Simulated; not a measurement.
**CdO: levels along high-symmetry lines**

```
Cd O
1.0
     0.00000    2.56708    2.56708
     2.56708    0.00000    2.56708
     2.56708    2.56708    0.00000
Cd O
1 1
Cartesian
  0.0000 0.0000 0.0000
  1.2835 1.2835 1.2835
```

Atom numbers follow the list: Cd1, O2.

The structure comes from a relaxation in the same program, started in the zincblende type, and has space group F-43m. Whether it is a known phase or the ground state wasn't checked.

Method: DFT, PBE, all-electron LAPW, scalar-relativistic.

Numerical set-up: a Γ-centred 13×13×13 k mesh, Fermi–Dirac smearing of 0.05 eV, basis error target 0.5 meV/atom, no spin polarisation.

Points in fractions of the reciprocal vectors of this cell: Γ (0, 0, 0), X (-0.5, -0.5, 0), U (-0.375, -0.375, 0.25), K (-0.375, 0, 0.375), L (0, 0, 0.5), W (-0.5, -0.25, 0.25). The path joins them by straight lines in the order Γ–X–U–K–Γ–L–W–X; legs that retrace an earlier one aren't tabulated. Energies are in eV from the Fermi level.

(1) Is there a gap?

(2) List the levels between -8 and 6 eV at the symmetry points.

## Answers

(1) None at this level of theory (metallic, semimetallic, or a small gap that the functional closes).

(2) 
Γ: -7.09 (×3), -6.27 (×2), -0.43, -0.16 (×3)
X: -6.95, -6.36 (×2), -6.14, -6.12, -3.07, -1.82 (×2), 4.70
U: -6.87, -6.50, -6.42, -6.19, -5.80, -3.33, -2.25, -1.45, 5.86
K: -6.87, -6.50, -6.42, -6.19, -5.80, -3.33, -2.25, -1.45, 5.86
L: -6.88 (×2), -6.17 (×2), -6.06, -4.06, -0.78 (×2), 4.03
W: -6.80, -6.61, -6.31, -6.24, -5.74, -3.24, -2.25, -1.80

Timing: the run behind this (2 atoms in its input) took 50 s on one thread of Arm Neoverse V2, with a peak memory of 0.43 GiB. The command was `dft run input.yaml --threads 1 --pin off --max-ram 2048MiB --backend cpu --events-out ev --progress --plain --runs-dir out`. The host was shared, so the time is rough. The program was a development build.
